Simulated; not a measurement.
## What DFT gives for YSi$_{2}$Ir$_{2}$

```
Si Ir Y
1.0
     0.00000    4.09252    0.00000
     4.09252    0.00000    0.00000
     2.04626    2.04626   -5.03461
Si Ir Y
2 2 1
Direct
  0.37200 0.37200 0.25600
  0.62800 0.62800 0.74400
  0.75000 0.25000 0.50000
  0.25000 0.75000 0.50000
  0.00000 0.00000 0.00000
```

Single point with PBE, no spin polarisation. Cutoff 420 eV, PAW datasets, 9×9×9 Γ-centred k mesh, fermi-dirac filling (width 0.1 eV).

- Formation energy: -1.07 eV an atom against the elements' usual phases (free molecules for gases, crystals otherwise, with no correction for O₂ or N₂), so it is bound against them; other compounds may still compete. Relaxing would lower it.
- At the Fermi level: It is a metal, with about 1.6 states/eV a cell as the mean within 0.25 eV of the Fermi level, mostly Y d (33 %), Ir d (32 %) and Si p (21 %).
- Charges: Bader charges in e: Y +1.71, Si +0.70, Ir -1.56. In the mean Y gives up most and Ir takes most.
- Stress: The pressure is -0.1 GPa (compression positive), so with the atoms held at these fractions the cell is close to zero pressure; the forces are large, so a full relaxation may end otherwise.

Origin: a known structure type with other elements, at an estimated volume, so it need not be a known compound.

Cost: the run behind this (5 atoms in its input) took 66 s on one thread (processor not recorded). The program was a development build.
